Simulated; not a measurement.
Method: PBE, no spin polarisation; PAW, plane waves to 420 eV, 9×9×9 Γ-centred mesh, fermi-dirac occupations (width 0.1 eV), atoms fixed.

Computed maps in the lattice plane spanned by b (left to right, 3.85 Å, 12 points from zero) and c (bottom to top, 3.85 Å, 12 points from zero), 90° apart, at height 0.000 along a. The fields are smooth PAW ones with compensation charges, not the true ones near nuclei.

Valence density. Digits on a logarithmic scale: 0 up to 0.03 e/Å³, each further digit a factor of 1.6, 9 from 1.3 e/Å³ up:
```
999754445799
998655555689
776667876667
555699999655
445799999754
445899999854
445799999754
555699999655
776667876667
998655555689
999754445799
999754445799
```

ELF. Ten even steps from '0' (0.14) to '9' (0.78):
```
455200000255
653011111035
220113331102
001135653110
001357875310
001368986310
001357875310
001135653110
220113331102
653011111035
455200000255
146200000264
```

Question: The cell is PdAu3. Which atoms lie within 0.2 Å of this plane, and where (fractions of b and c)?

Answer: Au at (0.50, 0.50), Pd at (0.00, 0.00). The whole cell:
```yaml
crystal:
  lattice:
    - [3.85211, 0.00000, 0.00000]
    - [0.00000, 3.85211, 0.00000]
    - [0.00000, 0.00000, 3.85211]
  atoms:
    - { symbol: Au, position: [0.00000, 0.50000, 0.50000] }
    - { symbol: Au, position: [0.50000, 0.00000, 0.50000] }
    - { symbol: Au, position: [0.50000, 0.50000, 0.00000] }
    - { symbol: Pd, position: [0.00000, 0.00000, 0.00000] }
```

Origin: a known structure type with other elements, at an estimated volume, so it need not be a known compound. Caveats: atoms or cell far from equilibrium.

Timing: the run behind this (4 atoms in its input) needed 21 s of wall time on one thread (processor not recorded). The program was a development build.
